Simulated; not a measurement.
**YSb (rocksalt structure)**

The computed numbers are results of PBE with spin–orbit coupling (two-component spinors) in a plane-wave PAW code at 420 eV, Γ-centred 10×10×10 mesh, 0.05 eV Gaussian smearing. The datasets are the program's generated set soft_2.

```xyz
2
Lattice="0.0000 3.1011 3.1011 3.1011 0.0000 3.1011 3.1011 3.1011 0.0000" Properties=species:S:1:pos:R:3 pbc="T T T"
Y     3.1011    3.1011    3.1011
Sb    0.0000    0.0000    0.0000
```

The start was a prototype's sites filled with these elements; the Crystallography Open Database holds the compound in this structure.

Cell and atoms are those of this level's equilibrium.

The cell has space group Fm-3m (read at 0.01 Å). In it the stress is 0.02, 0.02, 0.02, 0.00, 0.00, 0.00 GPa and the largest force component 0.000 eV/Å. Each change below starts from this cell, without further relaxation. Stress is in GPa, positive in compression, in the order xx, yy, zz, yz, xz, xy; energies are counted from the cell above and are free energies with the smearing's entropy, which match forces and stress in a metal.

**Question.** What happens when atom 2 (Sb) is moved by 0.02 Å along x?

**Answer.** The energy changes by 0.9 meV per cell, and the force on it along the shift is -0.094 eV/Å (−F/u = 4.72 eV/Å²). Stress: 0.04, 0.01, 0.01, 0.00, 0.00, 0.00.
```tsv
atom	Fx (eV/Å)	Fy	Fz
Y1	0.094	0.000	0.000
Sb2	-0.094	0.000	0.000
```

**Question.** What stress follows from an engineering strain of 3 % in yz, atoms carried along?

**Answer.** 0.00, 0.02, 0.02, -0.69, 0.00, 0.00 GPa; the energy changes by 3.8 meV per cell.
The change of the stress over the strain gives a clamped-atom stiffness of about 23 GPa for this component.
In a harmonic crystal the energy would rise by V(½Cε² − σ₀ε), with σ₀ the stress of the unstrained cell, = 3.9 meV, which matches.

Run times: 3 timed runs behind this (inputs of 2 atoms) took 13 to 24 s of wall time each, on 4 threads of Arm Neoverse V2. Launch command: `dft run input.yaml --threads 4 --pin off --max-ram 7168MiB --backend cpu --events-out ev --progress --plain --runs-dir out`. The hosts were shared, so the times are rough. The program was a development build.
